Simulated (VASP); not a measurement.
Runs of VASP 6.6.1 on TlB. It takes space group F-43m (No. 216, cubic). The conventional cell has a = 5.825 Å, b = 5.825 Å, c = 5.825 Å, α = 90.00°, β = 90.00°, γ = 90.00°. Around Tl (site symmetry -43m) lie 4 B at 2.52 Å. B (site symmetry -43m) has 4 Tl at 2.52 Å as nearest neighbours. The cell was built by a generator and needn't be a form met in nature.

| task | level | cell | k mesh | cutoff (eV) | smearing | grid for exact exchange (PRECFOCK) | exchange at q = 0 | mesh quality | gap on the mesh (eV) | pressure (GPa) | relaxed volume (Å³/atom) |
| --- | --- | --- | --- | --- | --- | --- | --- | --- | --- | --- | --- |
| relaxation of the atoms | r2SCAN | atoms relaxed from: atoms moved at random, drawn with an rms of 0.02 Å | 8 × 8 × 8 | 520 | gaussian 0.05 eV | - | - | not flagged | none | -7.8 | - |
| relaxation of cell and atoms | r2SCAN | relaxed | 8 × 8 × 8 | 600 | gaussian 0.05 eV | - | - | not flagged | none | 0.0 | (a) |
| single point | r2SCAN | as given | 8 × 8 × 8 | 520 | fermi-dirac 0.05 eV | - | - | not flagged | none | -7.8 | - |
| relaxation of cell and atoms | r2SCANh | relaxed | 4 × 4 × 4 | 600 | gaussian 0.05 eV | Fast | default | coarse | none | 0.0 | 20.25 |

Alike in all rows: potentials or basis VASP PAW PBE potentials, release 64 (Tl_d, B); no spin polarisation.

Estimate the missing entries.

(a) 20.17.

Caveats: some runs use coarse meshes; the PAW data sets were made with another functional, which shifts forces and pressure a little; the volume moved by over 15 % at a fixed basis, so the end points are rough (some runs).

A k mesh can miss the band edges, and the runs leave out spin-orbit coupling on Tl.

A gap of «none» marks a metal or a gap under the smearing width.

Wall times with 2 atoms in the input: r2SCAN single point, 54 s; r2SCAN cell relaxation, 4.9 min; r2SCANh cell relaxation, 11 min; r2SCAN relaxation, 18 min. They ran on one MPI rank of Intel Xeon Platinum 8375C (Ice Lake). Launch command: `mpirun -np 1 vasp_std > vasp.out`. Each time covers all that its run computed. The hosts were shared with other jobs.
